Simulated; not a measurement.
# Two self-consistent states of GdGa2

Aim: solve GdGa2 (derived from a known structure by exchanging atoms) from each of its saved states, at one geometry and mesh, and see which is lowest and how they differ.

Computed, not measured: unnamed code, DFT, r2SCAN, with U_eff = 3.36 eV on Gd f, plane waves, PAW.

### Step 1. Geometry

Cell: a = 4.162 Å, b = 4.113 Å, c = 4.039 Å, α = 90.36°, β = 90.19°, γ = 120.25°. Nearest neighbours (Å): Ga1: 3 Ga at 2.29 to 2.45; Ga2: 3 Ga at 2.29 to 2.45; Gd3: 12 Ga at 3.02 to 3.22.

Its coordinates follow in the input file.

The states: A, Gd3 up (collinear spin); B, no atom with a moment over 0.3 μB (no spin polarisation). Each run reads its own saved solution as saved_state.

### Step 2. State A: the run

Input file input.yaml:

```yaml
crystal:
  lattice:
    - [4.161976, 0.005169, -0.006812]
    - [-2.076511, 3.549831, -0.013008]
    - [-0.00664, -0.018477, 4.038765]
  atoms:
    - { symbol: Ga, position: [0.338402, 0.682523, 0.521353] }
    - { symbol: Ga, position: [0.658974, 0.326579, 0.482698] }
    - { symbol: Gd, position: [0.997794, 0.002609, 0.989333] }
kpoints:
  mp_grid: { grid: [5, 5, 5], shift: [0.5, 0.0, 0.5] }
magnetization:
  spin_polarized: true
scf:
  occupations: { method: fermi_dirac, width: 0.0602 }
  lower_state_search: "off"
  max_iter: 200
hamiltonian:
  pseudopotentials: { kind: paw }
  xc: r2scan
  hubbard:
    projectors: all-electron-ortho-atomic
    sites: [{ species: Gd, l: f, u_eff: 3.36 }]
basis:
  ecutwfc: 500
  fft_grid_basis: typed
output:
  forces: true
  stress: true
  eigenvalues: true
  bader: true
  populations: true
  elf: true
  write_potential: true
  volumetric_format: npy
  dos:
    e_range: [-12, 8]
    de: 0.05
    projected: { site_lists: { Ga: [Ga], Gd: [Gd] } }
checkpoint:
  read: saved_state
```

Log, cut to the lines that bear on the results:

```text
Warning: RAYON_NUM_THREADS=1 ignored (pool sized by the plan → 1); use --threads N
Ga: projections on atomic orbitals take those of the free atom [Ar] 3d10 4s2 4p1, of charge +0.00 (hamiltonian.pseudopotentials.projection_atoms); the dataset's partial waves leave at most 1.1e-6 of an orbital's norm unspanned inside its sphere
Gd: projections on atomic orbitals take those of the free atom [Kr 4d10] 4f7 5s2 5p6 5d1 6s2, of charge +0.00 (hamiltonian.pseudopotentials.projection_atoms); the dataset's partial waves leave at most 2.5e-4 of an orbital's norm unspanned inside its sphere
band count auto-derived: 30 (N_el = 44.0; filled up to band 22; 27 by the electrons, moments and atoms)
[...]
Pseudopotentials: kind: paw
Pseudopotential: Ga, paw, valence charge 13, recommended cutoff 500 eV (meta_gga), Ga.paw
Pseudopotential: Gd, paw, valence charge 18, recommended cutoff 500 eV (meta_gga), Gd.paw
Functional definition: r2SCAN
[...]
Crystal: 3 atoms, lattice volume = 59.712 Å³
Basis set: ecut = 500 eV, 1529 PW (Γ), exchange–correlation on 128×120×120 points (64 copies of the dense FFT grid, shifted against one another)
Bands: 30, of which v1, the nominal top of the filled ones, is band 22 counted from 1 (21 counted from 0)
Symmetry: 1 space group operations
Space group: P1 (ITA 1), of the structure as read, at distance tolerance 3.9e-5 Å
k-points: 63 of 125 (time reversal used)
[...]
SCF converged after 9 iterations
Magnetization: 7.2477 μB (25.6239 up, 18.3761 down)
Absolute magnetization: 7.4387 μB (∫|ρ↑−ρ↓|, with the PAW one-centre terms)
Spin contamination: 0.0288 ħ² per cell (⟨S²⟩ above its minimum at these occupations)
Per-site moments (μB) at R_I (Å): [(-0.02337029209705396, 0.9465738940531301), (-0.023032559740293723, 0.9465738940531301), (7.137184805377889, 1.2464848060773235)]
Free energy (F): -16928.819535 eV
[...]
E sigma→0 (E₀):  -16928.813724 eV
Entropy (-TS):   -0.011623 eV (-3.874 meV/atom)
Fermi energy:    12.946417 eV
[...]
--- Forces (eV/Å), atoms counted from 1 ---
  atom   1  Ga    -0.06535822    -1.10481835    -0.19003333
  atom   2  Ga     0.06371313     1.05096616    -0.10418247
  atom   3  Gd     0.00164756     0.05385134     0.29424674
[...]
--- Stress (GPa, compression-positive) ---
        3.580545      -0.647674       0.173007
       -0.647674       9.841102       0.332011
        0.173007       0.332011       5.929275
  P = ⅓ Tr σ = 6.4503 GPa (64.503 kbar)
--- Band table (eV; the first three rows and the last of 126) ---
[...]
Occupation matrices written to <dir>
--- Löwdin populations: 3 sites ---
  site symbol       q [e]    m [muB]
     0     Ga     13.3004    -0.0539
     1     Ga     13.3013    -0.0523
     2     Gd     17.3594     7.3531
  spilling = 0.000884 (of n_electrons = 44.000000)
--- Bader charges: 3 sites ---
  site symbol  charge [e]  shift [e]    m [muB]
     0     Ga     -0.7402     0.0000     0.0100
     1     Ga     -0.7407     0.0000     0.0115
     2     Gd      1.4809     0.0000     7.2261
  estimated error of the sums over rays = 8.1e-4 e
```

It took 78 s on 1 thread of an x86-64 CPU, shared host; peak memory 0.73 GiB.

### Step 3. State A: levels and charges

States per cell by energy window, from dos.tsv and pdos.tsv (tetrahedra; eV from the Fermi level):

| from | to | total | up | down | Ga s | Ga p | Gd d | Gd f |
| --- | --- | --- | --- | --- | --- | --- | --- | --- |
| -8.0 | -7.0 | 5.59 | 5.30 | 0.29 | 0.26 | 0.15 | 0.08 | 5.07 |
| -7.0 | -6.0 | 2.20 | 2.04 | 0.16 | 0.13 | 0.13 | 0.05 | 1.88 |
| -6.0 | -5.0 | 0.77 | 0.39 | 0.38 | 0.28 | 0.32 | 0.12 | 0.02 |
| -5.0 | -4.0 | 0.51 | 0.28 | 0.23 | 0.14 | 0.24 | 0.09 | 0.01 |
| -4.0 | -3.0 | 0.59 | 0.33 | 0.26 | 0.08 | 0.36 | 0.10 | 0.00 |
| -3.0 | -2.0 | 1.49 | 0.75 | 0.73 | 0.08 | 1.02 | 0.29 | 0.01 |
| -2.0 | -1.0 | 1.79 | 1.04 | 0.75 | 0.03 | 1.15 | 0.53 | 0.01 |
| -1.0 | 0.0 | 1.56 | 0.73 | 0.83 | 0.01 | 0.75 | 0.75 | 0.01 |
| 0.0 | 1.0 | 0.92 | 0.34 | 0.59 | 0.02 | 0.26 | 0.60 | 0.01 |
| 1.0 | 2.0 | 0.52 | 0.41 | 0.11 | 0.04 | 0.12 | 0.33 | 0.01 |
| 2.0 | 3.0 | 2.23 | 0.97 | 1.26 | 0.26 | 0.45 | 0.95 | 0.43 |

By element, from the tables in the log (a charge is positive for electrons lost): Löwdin charges also hold the electrons that the projection spills.

| element | atoms | Bader charge (e) | Bader volume (Å³) | Löwdin charge (e) | Bader moment, size (μB) |
| --- | --- | --- | --- | --- | --- |
| Ga | 2 | -0.74 | 20.7 to 20.8 | -0.30 | 0.01 |
| Gd | 1 | +1.48 | 18.3 | +0.64 | 7.23 |

Occupation eigenvalues of the Hubbard shells:

| atom | shell | spin | eigenvalues |
| --- | --- | --- | --- |
| Gd3 | f | up | 1.00 1.00 1.00 1.00 1.00 1.00 1.00 |
| Gd3 | f | down | 0.00 0.00 0.00 0.00 0.00 0.00 0.00 |

The main site moments: Gd3 up.

### Step 4. Run from state B

input.yaml, as its differences from that of step 2:

```diff
@@ -12,3 +12,3 @@
 magnetization:
-  spin_polarized: true
+  spin_polarized: false
 scf:
```

Log, cut to the lines that bear on the results:

```text
Warning: RAYON_NUM_THREADS=1 ignored (pool sized by the plan → 1); use --threads N
Ga: projections on atomic orbitals take those of the free atom [Ar] 3d10 4s2 4p1, of charge +0.00 (hamiltonian.pseudopotentials.projection_atoms); the dataset's partial waves leave at most 1.1e-6 of an orbital's norm unspanned inside its sphere
Gd: projections on atomic orbitals take those of the free atom [Kr 4d10] 4f7 5s2 5p6 5d1 6s2, of charge +0.00 (hamiltonian.pseudopotentials.projection_atoms); the dataset's partial waves leave at most 2.5e-4 of an orbital's norm unspanned inside its sphere
band count auto-derived: 29, from the close of a first SCF at 27 (N_el = 44.0; filled up to band 22; 27 by the electrons, moments and atoms)
[...]
Pseudopotentials: kind: paw
Pseudopotential: Ga, paw, valence charge 13, recommended cutoff 500 eV (meta_gga), Ga.paw
[...]
Free energy (F): -16919.997941 eV
[...]
E sigma→0 (E₀):  -16919.979540 eV
Entropy (-TS):   -0.036802 eV (-12.267 meV/atom)
Fermi energy:    12.489209 eV
[...]
--- Forces (eV/Å), atoms counted from 1 ---
  atom   1  Ga    -0.12250337    -1.04240622    -0.21654682
  atom   2  Ga     0.11905621     0.99574998    -0.05863044
  atom   3  Gd     0.00344669     0.04665545     0.27518042
[...]
--- Stress (GPa, compression-positive) ---
        9.168259      -0.305028       0.095940
       -0.306898      14.502083       0.179536
        0.092756       0.180621       9.874649
  P = ⅓ Tr σ = 11.1817 GPa (111.817 kbar)
--- Band table (eV; the first three rows and the last of 63) ---
[...]
Occupation matrices written to <dir>
--- Löwdin populations: 3 sites ---
  site symbol       q [e]
     0     Ga     13.2800
     1     Ga     13.2802
     2     Gd     17.3816
  spilling = 0.001324 (of n_electrons = 44.000000)
--- Bader charges: 3 sites ---
  site symbol  charge [e]  shift [e]
     0     Ga     -0.6323     0.0000
     1     Ga     -0.6331     0.0000
     2     Gd      1.2654     0.0000
  estimated error of the sums over rays = 7.8e-4 e
```

It took 1.9 min on 1 thread of an x86-64 CPU, shared host; peak memory 0.63 GiB.

### Step 5. State B: levels and charges

States per cell by energy window, from dos.tsv and pdos.tsv (tetrahedra; eV from the Fermi level):

| from | to | total | Ga s | Ga p | Gd d | Gd f |
| --- | --- | --- | --- | --- | --- | --- |
| -8.0 | -7.0 | 0.91 | 0.49 | 0.23 | 0.13 | 0.00 |
| -7.0 | -6.0 | 0.11 | 0.05 | 0.04 | 0.02 | 0.00 |
| -6.0 | -5.0 | 0.82 | 0.33 | 0.34 | 0.11 | 0.01 |
| -5.0 | -4.0 | 0.48 | 0.17 | 0.21 | 0.07 | 0.01 |
| -4.0 | -3.0 | 0.50 | 0.10 | 0.27 | 0.07 | 0.01 |
| -3.0 | -2.0 | 1.33 | 0.07 | 0.93 | 0.19 | 0.04 |
| -2.0 | -1.0 | 1.60 | 0.05 | 0.98 | 0.25 | 0.24 |
| -1.0 | 0.0 | 9.12 | 0.02 | 1.09 | 0.57 | 7.36 |
| 0.0 | 1.0 | 1.32 | 0.02 | 0.44 | 0.59 | 0.24 |
| 1.0 | 2.0 | 0.72 | 0.02 | 0.20 | 0.44 | 0.03 |
| 2.0 | 3.0 | 0.86 | 0.12 | 0.24 | 0.39 | 0.05 |
| 3.0 | 4.0 | 1.87 | 0.29 | 0.44 | 0.74 | 0.24 |

By element, from the tables in the log (a charge is positive for electrons lost): Löwdin charges also hold the electrons that the projection spills.

| element | atoms | Bader charge (e) | Bader volume (Å³) | Löwdin charge (e) |
| --- | --- | --- | --- | --- |
| Ga | 2 | -0.63 | 20.6 | -0.28 |
| Gd | 1 | +1.27 | 18.6 | +0.62 |

Eigenvalues of the corrected shells' occupation matrices:

| atom | shell | spin | eigenvalues |
| --- | --- | --- | --- |
| Gd3 | f | each | 0.00 0.00 0.00 0.95 0.96 0.96 0.97 |

### Step 6. Results

| state | free energy (meV/atom) | largest site moment (μB) | size of the net moment (μB/cell) | gap (eV) | pressure (GPa) | largest force (eV/Å) | SCF cycles |
| --- | --- | --- | --- | --- | --- | --- | --- |
| A | 0.0 | 7.14 | 7.25 | metal | 6.5 | 1.12 | 9 |
| B | 2940.5 | – | – | metal | 11.2 | 1.07 | 32 |

State A lies lowest, 2940.5 meV per atom under state B. At the same volume their pressures differ by 4.7 GPa. Not all runs allow spin: where it is off, the gap in energy is mostly the cost of forbidding moments, not two ends of one search.

Limits of this run: the k mesh is coarse for a cell without a gap; open f shell without moments.
